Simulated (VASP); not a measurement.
# Mg: relaxation of the cell

Mg, Im-3m (no. 229), 1 atom in the cell. RevPBE; PAW potentials Mg (PBE set).

The cell is changed on purpose: volume scaled by 1.06.

What the run is for: cell; Relaxation passes: 3.

## Input

INCAR.step1:
```
GGA = RE
ISMEAR = -1
SIGMA = 0.02
LWAVE = False
LCHARG = False
NSW = 80
PREC = Accurate
LASPH = True
LREAL = False
ALGO = Normal
EDIFF = 1E-7
NELM = 120
GGA_COMPAT = False
IBRION = 2
ISIF = 3
EDIFFG = -0.002
NELMIN = 4
ENCUT = 650
POTIM = 0.5
```

INCAR.step4, as INCAR.step1 but for:
```
- NSW = 80
- IBRION = 2
- ISIF = 3
- EDIFFG = -0.002
- NELMIN = 4
- POTIM = 0.5
+ ISIF = 2
```

KPOINTS:
```
Automatic mesh
0
Gamma
  14 14 14
  0 0 0
```

POSCAR.step1:
```
Mg
1.0
   -1.8075334120      1.8075334120      1.8075334120
    1.8075334120     -1.8075334120      1.8075334120
    1.8075334120      1.8075334120     -1.8075334120
Mg
1
Direct
    0.0000000000      0.0000000000      0.0000000000
```

Commands (each step's output is kept before the next begins):
```
cat potpaw_PBE.64/Mg/POTCAR > POTCAR
cp INCAR.step1 INCAR
cp POSCAR.step1 POSCAR
mpirun -np 1 vasp_std > vasp.out
cp CONTCAR POSCAR
mpirun -np 1 vasp_std > vasp.out
cp CONTCAR POSCAR
mpirun -np 1 vasp_std > vasp.out
cp CONTCAR POSCAR
cp INCAR.step4 INCAR
mpirun -np 1 vasp_std > vasp.out
```

## Result

- Volume (A^3): 23.421
- Pressure left (GPa): 0.00
- Ionic steps: 5
- SCF steps in all: 52

Ionic steps (each pass sets up its plane waves anew for its first cell):

| Pass | Step | Energy (eV) | Volume (A^3/atom) | Pressure (GPa) | SCF steps |
|---|---|---|---|---|---|
| 1 | 1 | -1.33336 | 23.6221 | -0.29 | 11 |
| 1 | 2 | -1.33353 | 23.4741 | -0.08 | 4 |
| 1 | 3 | -1.33355 | 23.4211 | -0.00 | 4 |
| 2 | 4 | -1.33355 | 23.4211 | -0.00 | 11 |
| 3 | 5 | -1.33355 | 23.4211 | -0.00 | 11 |

The volume after each pass is 23.4211, 23.4211, 23.4211 A^3/atom.

VASP 6.6.1 took 30 s on 1 core (Intel Xeon 6975P-C (Granite Rapids)), a shared host.
